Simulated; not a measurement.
Mg started on a S site in rocksalt MgS, 64 atoms, charge +2

All numbers come from an electronic-structure code (PAW, plane waves, no spin–orbit coupling) at the single k point (¼, ¼, ¼) without its symmetry partners. The atoms were relaxed with PBEsol in a fixed cell; other functionals are single points on those atoms unless said otherwise. The valence top and gap of the host come from its small cell on a dense mesh, with the band extrema sought between the mesh points, lined up by the mean potential, PBEsol gap 2.73 eV, HSE06 gap 3.83 eV. The charge correction uses an assumed dielectric constant of 10.

Cell: a = 10.364 Å, b = 10.364 Å, c = 10.364 Å, α = 90.00°, β = 90.00°, γ = 90.00°.

Nearest atoms after relaxation, from the placed atom (for vacancies from the middle of the vacant sites): S at 2.62 Å, S at 2.63 Å, S at 2.63 Å, Mg at 2.69 Å, Mg at 2.69 Å, Mg at 2.69 Å, Mg at 3.24 Å, Mg at 3.24 Å.

Chemical potentials μ are those of reference phases of the elements at zero temperature by the same functional (the usual solids, diamond for C, grey Sn, and the molecules H2, N2, O2, F2, Cl2, Br2 and S8).

| functional | E(defect) − E(host) − Σ nμ + q·E_VBM (eV) | monopole (eV) | alignment (eV) | formation energy at E_F = VBM (eV) | moment (μB) | wall time, shared host |
| --- | --- | --- | --- | --- | --- | --- |
| PBEsol | 2.07 | 0.79 | -0.20 | 2.66 | 0 (no spin) | 7.3 s on NVIDIA GB200 (relaxation) |
| HSE06 | 1.21 | 0.79 | -0.19 | 1.81 | 0 (no spin) | 13 s on NVIDIA GB200 |

Task: How does the monopole term follow by hand for this cubic cell?

Result: q²·α·e²/(4πε₀)/(2εL) with the Madelung constant α = 2.837 and e²/4πε₀ = 14.40 eV·Å: 4 × 2.837 × 14.40 / (2 × 10 × 10.364) = 0.79 eV.

HSE06 one-electron levels near the gap (the ten most localised at most), from the host's valence top, not corrected for the charge's images:

| level (eV) | spin | filling | atoms sharing it | element of the atom with most weight |
| --- | --- | --- | --- | --- |
| -0.26 | both | 2.00 | 33.0 | spread |
| -0.10 | both | 2.00 | 35.8 | spread |
| -0.06 | both | 2.00 | 35.9 | spread |
| 0.95 | both | 2.00 | 8.3 | Mg |
| 3.89 | both | 0.00 | 14.6 | Mg |
| 4.07 | both | 0.00 | 13.5 | Mg |

All elements are taken at their own reference at once; growth conditions shift these energies, within the limits that competing phases set.

One k point and a cell of this size can leave errors of several tenths of an eV in such numbers.
